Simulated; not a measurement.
Charge transition levels of In started on a Si site in zincblende SiC

Supercell of 64 atoms (a = 8.714 Å, b = 8.714 Å, c = 8.714 Å, α = 90.00°, β = 90.00°, γ = 90.00°), the single k point (¼, ¼, ¼) without its symmetry partners, the program with PAW and plane waves, without spin–orbit coupling. Each charge state was relaxed with PBEsol; other functionals are single points on PBEsol atoms; where several starts ran, each row takes the lowest. The valence top and gap of the host come from its small cell on a dense mesh, with the band extrema sought between the mesh points, lined up by the mean potential. Energies hold the monopole and alignment terms (assumed dielectric constant 9.7) and put the Fermi level at the host's valence top.

PBEsol (host gap 1.24 eV):

```
charge  energy less that of q = 0 (eV)  moment (μB)  nearest atoms to the placed atom or the middle of the vacant sites (Å)
    0*                           0.000          1.0                                          C 2.10, C 2.10, C 2.12, C 2.16
    −1                           0.412  0 (no spin)                                          C 2.11, C 2.11, C 2.11, C 2.12
   −2*                           3.192          1.0                                          C 2.11, C 2.11, C 2.11, C 2.12
```

Question: Where do the PBEsol transition levels lie? A level (q/q′) is [E(q′) − E(q)]/(q − q′).

Answer: Among the charges computed, from the valence top: (0/−1) at 0.41 eV (with a starred state); (−1/−2) at 2.78 eV (with a starred state), above the gap.

r²SCAN (host gap 1.71 eV):

```csv
charge,energy less that of q = 0 (eV),moment (μB),nearest atoms to the placed atom or the middle of the vacant sites (Å)
0,0.000,1.0,"C 2.10, C 2.10, C 2.12, C 2.16"
−1,0.500,0 (no spin),"C 2.11, C 2.11, C 2.11, C 2.12"
```

Question: Where do the r²SCAN transition levels lie? A level (q/q′) is [E(q′) − E(q)]/(q − q′).

Answer: Among the charges computed, from the valence top: (0/−1) at 0.50 eV.

* the charge sits partly or wholly in a band of the host, so this cell can't place a level with this state, and a match or miss with it says little.

A level within a few tenths of an eV of an edge may be shallow, or near the edge only because that functional's gap is too small. A cell of this size at one k point can't place a shallow carrier.

The alignment term reaches 0.47 eV here, and the levels are uncertain by a good part of that.

By PBEsol the host's top filled band at this k point lies 0.20 eV below the valence top and its lowest empty band 0.92 eV above the conduction edge. A charge in those bands shifts the levels by as much, and the point-charge term doesn't apply to it.

A level outside the gap means that one of its two charge states isn't stable for a Fermi level in the gap, in this cell.

Indium behaves here as a single acceptor. It brings one valence electron fewer than the silicon it replaces, leaving a hole in bonding states of mainly carbon 2p character, in line with the neutral moment of 1.0 μB. One added electron fills that hole. r²SCAN puts the (0/−1) level at 0.50 eV, in the lower part of its gap, which suggests an acceptor too deep to ionise fully at room temperature. A second electron has no bonding state left to enter and probably goes into the conduction band, as the almost unchanged In–C distances from −1 to −2 also suggest; the doubly negative state is thus no evidence of a second acceptor level.

The one longer In–C distance in the neutral state may reflect a hole weighted towards one carbon, or the uneven sampling of a single k point. Both host gaps are well below the known gap of zincblende SiC, as is usual for semilocal functionals. Without positive charge states, the results leave open whether neutral indium can trap a further hole; the negative state already traps one at the (0/−1) level.

Timing: 13 of the runs behind this took 1.8 to 60 s of wall time each (median 2.6 s), on 2 to 8 threads of Arm Neoverse V2 (where recorded), plus one NVIDIA GB300 GPU for 8 of the runs. For example: PBEsol single point (4 runs), 2 to 2.9 s each on one NVIDIA GB300 GPU, with 8 threads; r2SCAN single point (6 runs), 1.8 to 46 s each on 2 to 8 threads, plus one NVIDIA GB300 GPU for 3 of the runs; PBEsol relaxation (2 runs, 64 atoms), 40 to 60 s each on 7 threads. Each time covers all that its run computed. Some machines were shared, so the times are rough. The program was a development build.
